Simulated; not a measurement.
## O-17 NMR of the central transition in SiO₂ under strain

Cell: a measured structure from the Crystallography Open Database (COD), relaxed with PBE at fixed cell and then changed (z stretched by 2 %, ions relaxed).

```
CELL_PARAMETERS angstrom
4.91636 0.00000 0.00000
-2.45818 4.25769 0.00000
0.00000 0.00000 5.51657
ATOMIC_POSITIONS crystal
Si 0.46936 0.00000 0.66667
Si 0.00000 0.46936 0.33333
Si 0.53064 0.53064 0.00000
O 0.41133 0.26955 0.78453
O 0.73045 0.14178 0.45120
O 0.85822 0.58867 0.11786
O 0.26955 0.41133 0.21547
O 0.14178 0.73045 0.54880
O 0.58867 0.85822 0.88214
```

Atoms are numbered from 1 in the order listed; like atoms form one site, named after its first atom.

Computed with an electronic-structure code: DFT, PBE, plane waves and PAW, scalar-relativistic, 420 eV cutoff, Γ-centred 7×7×6 k-points, Fermi–Dirac smearing 0.02 eV.

O-17 has I = 5/2 and Q = -25.58 mb (Pyykkö 2018); at 23.5 T its Larmor frequency is ν₀ = 135.7 MHz. Only the quadrupole interaction is simulated: positions count from each site's isotropic chemical shift, and J coupling is left out, as are shift anisotropy and dipolar coupling, which fast spinning averages.

Simulated pattern of one O site (fast magic-angle spinning, Gaussian broadening 0.2 kHz):

```csv
offset (kHz),height
-4.062,0
-3.960,1
-3.859,4
-3.757,7
-3.656,8
-3.554,8
-3.453,8
-3.351,8
-3.250,8
-3.148,9
-3.047,9
-2.945,9
-2.844,10
-2.742,17
-2.641,33
-2.539,47
-2.437,59
-2.336,76
-2.234,88
-2.133,81
-2.031,68
-1.930,62
-1.828,59
-1.727,57
-1.625,56
-1.524,57
-1.422,58
-1.321,59
-1.219,62
-1.118,67
-1.016,76
-0.915,91
-0.813,100
-0.712,89
-0.610,74
-0.509,64
-0.407,49
-0.306,23
-0.204,4
-0.103,0
```

(1) Which |C_Q| and η does the pattern imply?

Results:

(1) The pattern spans 3.54 kHz before broadening and its centre of gravity is at -1.56 kHz, which fixes P_Q; the places of the horns and steps fix η. That gives P_Q = 5.94 MHz, |C_Q| = 5.90 MHz and η = 0.22. The sign of C_Q can't be read from the pattern.

At O V_zz runs parallel to the line that joins its two neighbours (within 1°).

The run behind this (9 atoms in its input) took 14 s of wall time on 4 threads of Intel Xeon Platinum 8259CL (Skylake/Cascade Lake), with a peak memory of 0.56 GiB. Launch command: `dft run input.yaml --threads 4 --pin off --max-ram 8192MiB --backend cpu --events-out ev --progress --plain --runs-dir out`. The host was shared, and the program was a development build.
